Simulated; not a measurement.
In4P3N as one 8-atom ordering (Pmm2) on the zincblende lattice, relaxed with r2SCAN. Space group Pmm2 (No. 25), orthorhombic; conventional cell a = 4.010 Å, b = 8.092 Å, c = 5.627 Å, 22.83 Å³ an atom. N is surrounded by 4 In at 2.20–2.29 Å; In is surrounded by 2 N at 2.29 Å and 2 P at 2.55 Å; P is surrounded by 4 In at 2.51–2.55 Å; In is surrounded by 1 N at 2.20 Å and 3 P at 2.53–2.59 Å; P is surrounded by 4 In at 2.53–2.59 Å; In is surrounded by 4 P at 2.51–2.53 Å.

```cif
data_structure
_symmetry_space_group_name_H-M 'Pmm2'
_symmetry_Int_Tables_number 25
_cell_length_a 4.0102
_cell_length_b 8.0922
_cell_length_c 5.6273
_cell_angle_alpha 90.000
_cell_angle_beta 90.000
_cell_angle_gamma 90.000
_cell_volume 182.62
loop_
_atom_site_label
_atom_site_type_symbol
_atom_site_symmetry_multiplicity
_atom_site_Wyckoff_symbol
_atom_site_fract_x
_atom_site_fract_y
_atom_site_fract_z
_atom_site_occupancy
N1 N 1 a 0.00000 0.00000 0.00289 1
In1 In 1 c 0.50000 0.00000 0.80725 1
P1 P 2 h 0.50000 0.76766 0.50186 1
In2 In 2 g 0.00000 0.77833 0.22837 1
P2 P 1 b 0.00000 0.50000 0.00150 1
In3 In 1 d 0.50000 0.50000 0.72791 1
```

3 runs of a PAW code on this cell differ in the functional (and in the settings that go with it). Levels are in eV from each run's valence top; v1 is the last filled band, c1 the first empty one.

Run A, mean stress 0.0 GPa (compression positive):

| point | v2 | v1 | c1 | c2 |
| --- | --- | --- | --- | --- |
| Γ | -0.29 | -0.22 | -0.02 | 2.11 |
| X | -1.56 | -0.92 | 1.73 | 2.01 |
| S | -2.30 | -1.99 | 2.62 | 2.92 |
| Y | -0.62 | 0.00 | 1.16 | 2.43 |
| Z | -0.92 | -0.76 | 1.01 | 2.57 |
| U | -1.20 | -0.86 | 1.07 | 2.30 |

Run B, mean stress -0.4 GPa (compression positive):

| point | v2 | v1 | c1 | c2 |
| --- | --- | --- | --- | --- |
| Γ | -0.33 | -0.03 | 0.11 | 2.48 |
| X | -1.64 | -0.98 | 2.05 | 2.39 |
| S | -2.38 | -2.08 | 3.03 | 3.29 |
| Y | -0.68 | 0.00 | 1.56 | 2.83 |
| Z | -0.97 | -0.81 | 1.42 | 2.98 |
| U | -1.30 | -0.91 | 1.50 | 2.71 |

Run C, mean stress +2.1 GPa (compression positive):

| point | v2 | v1 | c1 | c2 |
| --- | --- | --- | --- | --- |
| Γ | -0.36 | -0.28 | -0.02 | 1.81 |
| X | -1.49 | -0.89 | 1.47 | 1.78 |
| S | -2.22 | -1.92 | 2.33 | 2.62 |
| Y | -0.59 | 0.00 | 0.93 | 2.07 |
| Z | -0.88 | -0.72 | 0.73 | 2.17 |
| U | -1.15 | -0.82 | 0.79 | 1.91 |

Q: Match the runs to PBE, r2SCAN, HSE06.

A: A is r2SCAN, B is HSE06, C is PBE. In order of the gap: PBE none (overlap 0.04), r2SCAN none (overlap 0.02), HSE06 0.11 eV. The stress vanishes for r2SCAN, which relaxed the cell.

No spin polarisation and no zero-point or thermal motion; the cell was built from a prototype and may be hypothetical.

No spin-orbit coupling is included; it can move band edges with weight on the heavy atoms by tenths of an eV.

The program warns that its thresholds are loose for a hybrid's stress.

Gaps or overlaps of about a tenth of an eV are at the limit of these meshes: between the points read a gap can be smaller or closed.

The meshes of the hybrids are coarse, so their gaps aren't converged to the digits shown.

Wall times with 8 atoms in the input: r2SCAN single point, 15 s; PBE band structure, 17 s; PBE relaxation, 39 s; r2SCAN relaxation, 50 s; HSE06 single point, 2.6 min. They ran on 4 threads of Intel Xeon Platinum 8488C (Sapphire Rapids). Launch command: `dft run input.yaml --threads 4 --pin off --max-ram 6451MiB --backend cpu --events-out ev --progress --plain --runs-dir out`. The times give a sense of scale, and aren't a controlled comparison. The hosts were shared, and the program was a development build.
